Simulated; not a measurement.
# CdH2: a single-point run

Aim: a sound single-point run of CdH2. The structure is shown as the input types it. The cell is built on a prototype (fluorite) and needn't be the phase found in nature.

Method: density functional or hybrid calculation with the settings of its input, plane waves (as first typed).

8 further runs of the same task are left out: 8 that didn't finish.

**1. The structure to begin with**

It takes space group Fm-3m (No. 225, cubic). The conventional cell has a = 5.054 Å, b = 5.054 Å, c = 5.054 Å, α = 90.00°, β = 90.00°, γ = 90.00°. Cd (site symmetry m-3m) is surrounded by 8 H at 2.19 Å. H (site symmetry -43m) is surrounded by 4 Cd at 2.19 Å.

Coordinates:

```xyz
3
Lattice="0.0000 2.5272 2.5272 2.5272 0.0000 2.5272 2.5272 2.5272 0.0000" Properties=species:S:1:pos:R:3 pbc="T T T"
Cd    0.0000    0.0000    0.0000
H     1.2636    1.2636    1.2636
H     3.7908    3.7908    3.7908
```

**2. Running it**

The input, input.yaml:

```yaml
crystal:
  lattice:
    - [0.0, 2.5271675575, 2.5271675575]
    - [2.5271675575, 0.0, 2.5271675575]
    - [2.5271675575, 2.5271675575, 0.0]
  atoms:
    - { symbol: Cd, position: [0.0, 0.0, 0.0] }
    - { symbol: H, position: [0.25, 0.25, 0.25] }
    - { symbol: H, position: [0.75, 0.75, 0.75] }
kpoints:
  mp_grid: { grid: [6, 6, 6] }
hamiltonian:
  xc: pbe
scf:
  occupations: { method: methfessel_paxton, width: 1.5 }
  n_extra_bands: 4
output:
  forces: true
  stress: true
  eigenvalues: true
```

Command:

```console
dft run input.yaml --threads 4 --pin off --max-ram 3686MiB --backend cpu --events-out ev --progress --plain --runs-dir out
```

Q: Will this input give a usable result? If not, why, and what should change?

The program finished normally. That alone doesn't make the input a sound one.

In the input, scf.occupations.method is methfessel_paxton; scf.occupations.width is 1.5. The width is far wider than usual, so occupations near the Fermi level are blurred and the entropy term grows.

The test: set scf.occupations.method to fermi_dirac and scf.occupations.width to 0.02.

Timing: of two timed runs behind this (inputs of 3 atoms), the shorter needed 1.4 s of wall time and the longer 1.5 s, on 4 threads (processor not recorded). Of these: PBE single point, 1.4 s. The program was a development build.
